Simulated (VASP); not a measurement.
RbCl (strained rocksalt), r²SCAN single-point calculation: the unnamed code's output and VASP's

```
Rb Cl
1.0
     0.04959    3.30581    3.30581
     3.30581    0.04959    3.30581
     3.35540    3.35540    0.00000
Rb Cl
1 1
Direct
  0.00000 0.00000 0.00000
  0.50000 0.50000 0.50000
```

The unnamed code printed

```
SCF 1 converged in 6 iterations: F = -4365.963740 eV  dr2 = 4.59e-9
  greatest PAW one-centre occupation: 0.973 electrons in one spin orbital (limit 2), on the Rb atom at site 0 (counted from 0), in its partial waves of l = 0
NSCF: frozen V_eff on 6 k-points
SCF converged after 6 iterations
Free energy (F): -4365.963740 eV
Harris-Foulkes:  -4365.963740 eV  (|F-HF|=3.49e-9)
Internal energy: -4365.963740 eV  (E = F + TS)
E sigma→0 (E₀):  -4365.963740 eV
Fermi energy:    0.516882 eV
--- Per-component energies (eV) ---
  E_band       = -117.887672
  E_kinetic    = 354.850237
  E_local      = -813.537702  (includes V_loc(G=0)·N_el)
  E_nonlocal   = 200.379258
  E_hartree    = 222.455200
  E_xc         = -229.802401
  E_vxc        = -287.218165  (∫ρ·V_xc dr)
  E_paw        = -3301.347165  (= ΣΔE_a)
  E_vpaw       = -32.835300  (= ΣTr[D̂ρ^β])
  E_aug_tail   = 0.000036  (compensation charges beyond the density's cutoff)
  E_vtau       = 15.564798  (kinetic-family band-sum trace: ∫τ·v_τ [+ j·A + Jᵃ·Aᵃ] dr)
  E_ewald      = -798.677868
  E_core_change = -0.283334  (= ΣΔE_core)
  E_smearing   = -0.000000  (= −TS)
  E_closure    = -0.000000  (closes the sum)
  Σ components = -4365.963740   (vs F -4365.963740, Δ=0.00e0)
--- Forces (eV/Å), atoms counted from 1 ---
  atom   1  Rb    -0.00000000     0.00000000     0.00000000
  atom   2  Cl     0.00000000     0.00000000    -0.00000000
  max |Σ_I F_I| component: 3.16e-30 eV/Å
--- Stress (GPa, compression-positive) ---
        0.022298      -0.143121       0.000000
       -0.143121       0.022298       0.000000
        0.000000       0.000000       0.018204
  P = ⅓ Tr σ = 0.0209 GPa (0.209 kbar)
--- Band table (eV; the first three rows and the last of 46) ---
  k-point 0: bands = ["-24.2110", "-12.0291", "-7.6963", "-7.6960", "-7.6952", "0.4783", "0.4957", "0.5169", "6.0504", "8.9612", "9.0895", "9.2199"]
  k-point 1: bands = ["-24.2074", "-12.0443", "-7.6983", "-7.6980", "-7.6865", "0.2465", "0.4080", "0.4378", "6.6487", "8.8080", "9.3885", "9.5647"]
  k-point 2: bands = ["-24.2002", "-12.0744", "-7.7044", "-7.7016", "-7.6672", "-0.1558", "0.2518", "0.2872", "7.9377", "8.7736", "10.3311", "10.5209"]
  k-point 45: bands = ["-24.1917", "-11.9832", "-7.9380", "-7.7958", "-7.7857", "0.1702", "0.3706", "0.4190", "7.1640", "9.3331", "10.6365", "11.3782"]
```

Each program uses its own PAW datasets. VASP's cell holds 16 valence electrons and the unnamed code's 16. The unnamed code's stress includes a Pulay correction; VASP's doesn't.

Q: What does VASP give for the same cell and level of theory?

A: gap between bands v and c 5.53 eV; least direct gap 5.53 eV; pressure 0.0 GPa.

From OUTCAR

```
k-points           NKPTS =     46   k-points in BZ     NKDIM =     46   number of bands    NBANDS=     15

   NELECT =      16.0000    total number of electrons

   dimension x,y,z NGX =    36 NGY =   36 NGZ =   36
   dimension x,y,z NGXF=    72 NGYF=   72 NGZF=   72

  energy-cutoff  :      520.00
  volume of cell :       72.24
      direct lattice vectors                 reciprocal lattice vectors
     0.049587192  3.305812819  3.305812819    -0.153552013  0.153552013  0.151248733
     3.305812819  0.049587192  3.305812819     0.153552013 -0.153552013  0.151248733
     3.355400011  3.355400011 -0.000000000     0.149013530  0.149013530 -0.151248733

 k-points in reciprocal lattice and weights: KPOINTS created by Atomic Simulation Env
   0.00000000  0.00000000  0.00000000       0.005
   0.16666667 -0.00000000 -0.00000000       0.019
   0.33333333  0.00000000  0.00000000       0.019
   0.50000000 -0.00000000  0.00000000       0.009
   0.16666667  0.16666667 -0.00000000       0.009
   0.33333333  0.16666667  0.00000000       0.019
   0.50000000  0.16666667  0.00000000       0.019
  -0.33333333  0.16666667 -0.00000000       0.019
   ...

 E-fermi :  -2.2755

 k-point     1 :       0.0000    0.0000    0.0000
  band No.  band energies     occupation
      1     -27.0192      2.00000
      2     -14.8797      2.00000
      3     -10.5221      2.00000
      4     -10.5219      2.00000
      5     -10.5212      2.00000
      6      -2.3631      2.00000
      7      -2.3458      2.00000
      8      -2.3248      2.00000
      9       3.2093      0.00000
     10       6.1321      0.00000
     11       6.2609      0.00000
     12       6.3918      0.00000
     13       7.4247      0.00000
     14       7.4290      0.00000
     15      10.0115      0.00000

 k-point     2 :       0.1667   -0.0000   -0.0000
  band No.  band energies     occupation
      1     -27.0152      2.00000
      2     -14.8924      2.00000
      3     -10.5264      2.00000
      4     -10.5242      2.00000
      5     -10.5177      2.00000
      6      -2.5767      2.00000
      7      -2.4519      2.00000
      8      -2.4250      2.00000
      9       3.8280      0.00000
     10       6.0702      0.00000
     11       6.4927      0.00000
     12       6.6707      0.00000
     13       7.8312      0.00000
     14       7.8386      0.00000
     15      11.2152      0.00000

 k-point     3 :       0.3333    0.0000    0.0000
  band No.  band energies     occupation
      1     -27.0071      2.00000
      2     -14.9175      2.00000
      3     -10.5360      2.00000
      4     -10.5283      2.00000
      5     -10.5104      2.00000
      6      -2.9891      2.00000
      7      -2.6207      2.00000
      8      -2.5891      2.00000
      9       5.1428      0.00000
     10       5.9845      0.00000
     11       7.4941      0.00000
     12       7.6852      0.00000
     13       8.8349      0.00000
     14       8.8813      0.00000
     15      11.3219      0.00000

 k-point     4 :       0.5000   -0.0000    0.0000
  band No.  band energies     occupation
      1     -27.0030      2.00000
      2     -14.9300      2.00000
      3     -10.5408      2.00000
      4     -10.5303      2.00000
      5     -10.5069      2.00000
      6      -3.1693      2.00000
      7      -2.7011      2.00000
      8      -2.6670      2.00000
      9       5.8374      0.00000
     10       6.1810      0.00000
     11       8.4482      0.00000
     12       8.6446      0.00000
     13       9.5689      0.00000
     14       9.7446      0.00000
     15      10.5854      0.00000

 k-point     5 :       0.1667    0.1667   -0.0000
  band No.  band energies     occupation
      1     -27.0142      2.00000
      2     -14.8910      2.00000
      3     -10.5469      2.00000
      4     -10.5437      2.00000
      5     -10.5007      2.00000
      6      -2.7012      2.00000
      7      -2.4035      2.00000
      8      -2.3620      2.00000
      9       3.9322      0.00000
     10       5.5431      0.00000
     11       6.8583      0.00000
     12       7.1100      0.00000
     13       7.6647      0.00000
     14       8.1892      0.00000
     15      11.4304      0.00000

 k-point     6 :       0.3333    0.1667    0.0000
  band No.  band energies     occupation
      1     -27.0077      2.00000
      2     -14.8981      2.00000
      3     -10.5615      2.00000
      4     -10.5600      2.00000
      5     -10.5281      2.00000
      6      -2.8933      2.00000
      7      -2.5110      2.00000
      8      -2.5030      2.00000
      9       4.9065      0.00000
     10       5.3803      0.00000
     11       7.8304      0.00000
     12       7.8351      0.00000
     13       8.2515      0.00000
     14       8.8401      0.00000
     15      11.3093      0.00000

 ...

  Total        0.0084878      0.0084878      0.0068216     -0.0644908      0.0000000      0.0000000
  in kB        0.1882518      0.1882518      0.1512962     -1.4303476      0.0000000      0.0000000
  external PRESSURE =       0.1759333 kB  Pullay stress =       0.0000000 kB

 POSITION                                       TOTAL-FORCE (eV/Angst)
 -----------------------------------------------------------------------------------
      0.00000      0.00000      0.00000        -0.000000      0.000000      0.000000
      3.35540      3.35540      3.30581         0.000000     -0.000000     -0.000000
 -----------------------------------------------------------------------------------
    total drift:                                0.000000      0.000000      0.000000

  FREE ENERGIE OF THE ION-ELECTRON SYSTEM (eV)
  ---------------------------------------------------
  free  energy   TOTEN  =       -24.3843888951 eV

  energy  without entropy=      -24.3843888951  energy(sigma->0) =      -24.38438890
```

Timing: the r2SCAN single point behind this (2 atoms in its input) needed 2.2 min of wall time on one MPI rank of Intel Xeon Platinum 8488C. Command: `mpirun -np 1 vasp_std`. The host was shared with other jobs, which can slow a run.
